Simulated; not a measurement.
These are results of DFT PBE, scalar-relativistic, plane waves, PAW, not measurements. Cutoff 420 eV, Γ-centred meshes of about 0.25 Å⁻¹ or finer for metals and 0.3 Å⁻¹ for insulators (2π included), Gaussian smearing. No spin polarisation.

Temperature and zero-point effects are left out.

Two relaxed structures of TlPtN:

A.

Space group Cmcm (No. 63). a = 3.673 Å, b = 8.870 Å, c = 8.688 Å, α = 90.00°, β = 90.00°, γ = 90.00°
```csv
atom,site,symmetry,x,y,z
Tl,4c,m2m,0.5000,0.2609,0.7500
Pt,4b,2/m..,0.5000,0.0000,0.5000
N,4a,2/m..,0.0000,0.0000,0.5000
```

B.

Space group Immm (No. 71). a = 3.672 Å, b = 6.094 Å, c = 6.281 Å, α = 90.00°, β = 90.00°, γ = 90.00°
```csv
atom,site,symmetry,x,y,z
Tl,2b,mmm,0.5000,0.0000,0.0000
Pt,2d,mmm,0.5000,0.0000,0.5000
N,2c,mmm,0.0000,0.0000,0.5000
```

Question: Which is lower in energy, and by how much?

Answer: They are level within the accuracy (1 meV/atom apart, with A the lower in these runs). A has space group Cmcm (No. 63), 23.6 Å³/atom and no gap on its mesh; B has space group Immm (No. 71), 23.4 Å³/atom and no gap. Even the lower one lies +0.36 eV/atom against the reference forms of the elements (uncorrected), so neither is stable at this level. In A, around Tl lie 2 N at 3.04 Å, 2 Pt at 3.17 Å, 4 Pt at 3.55 Å, 4 N at 3.67 Å and 2 Tl at 3.67 Å; Pt is surrounded by 2 N at 1.84 Å, 2 Tl at 3.17 Å and 4 Tl at 3.55 Å; around N lie 2 Pt at 1.84 Å, 2 Tl at 3.04 Å, 4 Tl at 3.67 Å and 2 N at 3.67 Å. In B, around Tl lie 2 N at 3.05 Å, 2 Pt at 3.14 Å, 4 Pt at 3.56 Å, 4 N at 3.64 Å and 2 Tl at 3.67 Å; around Pt lie 2 N at 1.84 Å, 2 Tl at 3.14 Å and 4 Tl at 3.56 Å; N has 2 Pt at 1.84 Å, 2 Tl at 3.05 Å and 4 Tl at 3.64 Å. Both come from trial cells of a structure search, whose lowest cell (P4/mmm, 22.2 Å³/atom) lies 187 meV/atom below the lower of the two.

For metals, differences of a few meV/atom aren't resolved. These runs have no spin–orbit coupling, which can matter for Pt and Tl. Trial moments fell under 0.15 μB along the way in Cmcm and Immm; another start might hold them. Cells relaxed within their symmetry can be saddle points. Some structure types and database cells were kept out of the candidates from the start, so a known form may be missing.

Wall times with 3 to 6 atoms in the input, where recorded: PBE single point (4 runs), 16 to 41 s each; PBE cell relaxation (3 runs), 2.2 to 4 min each. They ran on one thread of Arm Neoverse V1. Launch command: `dft run input.yaml --threads 1 --pin off --max-ram 2560MiB --backend cpu --events-out ev --progress --plain --runs-dir out`. This isn't a like-for-like benchmark. The hosts were shared, so the times are rough. The program was a development build.
